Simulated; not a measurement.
This BeZn₃Te₄ structure is the end of a relaxation. The cell was found from a structure generator's guess, not taken from experiment.

Computed with DFT PBE, scalar-relativistic, plane waves, PAW. Cutoff 420 eV, Γ-centred mesh, Gaussian smearing, no spin polarisation.

```
Be Zn Te
1.0
     6.04827    0.00000    0.00000
     0.00000    6.04827    0.00000
     0.00000    0.00000    6.04827
Be Zn Te
1 3 4
Direct
  0.50000 0.50000 0.50000
  0.00000 0.00000 0.50000
  0.00000 0.50000 0.00000
  0.50000 0.00000 0.00000
  0.26230 0.26230 0.26230
  0.26230 0.73770 0.73770
  0.73770 0.26230 0.73770
  0.73770 0.73770 0.26230
```

Energies over the elements count from the elements' standard structures at the same level, with no fitted energy shifts.

Question: Find its symmetry and describe it.

Answer: P-43m (No. 215), with Be and Zn ordered on zinc blende sites. Conventional cell: a = 6.048 Å. Be has 4 Te at 2.49 Å; around Zn lie 4 Te at 2.66 Å; around Te lie 1 Be at 2.49 Å and 3 Zn at 2.66 Å.

Question: How far does it lie from the elements in energy?

Answer: −0.427 eV/atom. Whether it is stable depends on the other phases of the system, which aren't compared here.

Question: Is it a metal?

Answer: No, the gap on the 6×6×6 mesh is 1.62 eV.

The last run used a 6×6×6 mesh for its 8-atom cell and Gaussian smearing of 0.02 eV. These runs have no spin–orbit coupling, which can matter for Te. Kohn–Sham gaps at this level usually fall short of measured ones. The missing spin–orbit coupling can work the other way here. The reference form of Te is held partly by dispersion forces, which this level lacks. A later test with randomly moved atoms came back to the same energy, though modes that don't fit the test's cell weren't probed.

Wall time of the runs with 8 atoms in the input, where recorded: PBE single point, 2.9 s; PBE cell relaxation, 15 s. They ran on 4 threads of Intel Xeon 6975P-C (Granite Rapids). Launch command: `dft run input.yaml --threads 4 --pin off --max-ram 8192MiB --backend cpu --events-out ev --progress --plain --runs-dir out`. The times give a sense of scale, and aren't a controlled comparison. The hosts were shared with other jobs. The program was a development build.
